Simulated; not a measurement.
**LiFeAs: reading a single point**

```yaml
crystal:
  lattice:
    - [3.73610, -0.00271, -0.02476]
    - [-0.00271, 3.65594, 0.01634]
    - [-0.04163, 0.02748, 6.26169]
  atoms:
    - { symbol: Fe, position: [0.01077, 0.01496, 0.02659] }
    - { symbol: Fe, position: [0.47042, 0.44579, 0.98266] }
    - { symbol: Li, position: [0.56146, 0.00136, 0.77897] }
    - { symbol: Li, position: [0.03632, 0.50790, 0.24816] }
    - { symbol: As, position: [0.45555, 0.00620, 0.26264] }
    - { symbol: As, position: [0.02841, 0.51160, 0.73871] }
```

Single point with r2SCAN, no spin polarisation. Cutoff 500 eV, PAW datasets, 5×5×3 (shifted by 0, 0.5, 0 steps) k mesh, gaussian filling (width 0.2765 eV).

Forces: The largest is on Fe2: 3.13 eV/Å, components (1.63, 1.93, 1.85). It makes 139° with the line to a nearest neighbour, Li3 at 2.11 Å, pointing away from it.
Stress: The pressure is 3.8 GPa (compression positive), so with the atoms held at these fractions the cell would first expand; the forces are large, so a full relaxation may end otherwise. The principal stresses -6.2, 8.3, 9.2 GPa differ, so its shape would change too.
Formation energy: 0.17 eV an atom against the elements' usual phases (free molecules for gases, crystals otherwise, with no correction for O₂ or N₂), so at this geometry it isn't bound against them. Relaxing would lower it.
Electronic structure: It is a metal, with about 4.9 states/eV a cell as the mean within 0.25 eV of the Fermi level, mostly Fe d (81 %) and As p (14 %).

Origin: a strained cell with displaced atoms, so it need not be a known compound. Caveats: no spin polarisation, so a magnetic state may lie lower; the k mesh is coarse if the cell is a metal; atoms or cell far from equilibrium; wide smearing.

Time and hardware: the run behind this (6 atoms in its input) took 1.9 min on 2 threads (processor not recorded). The program was a development build.
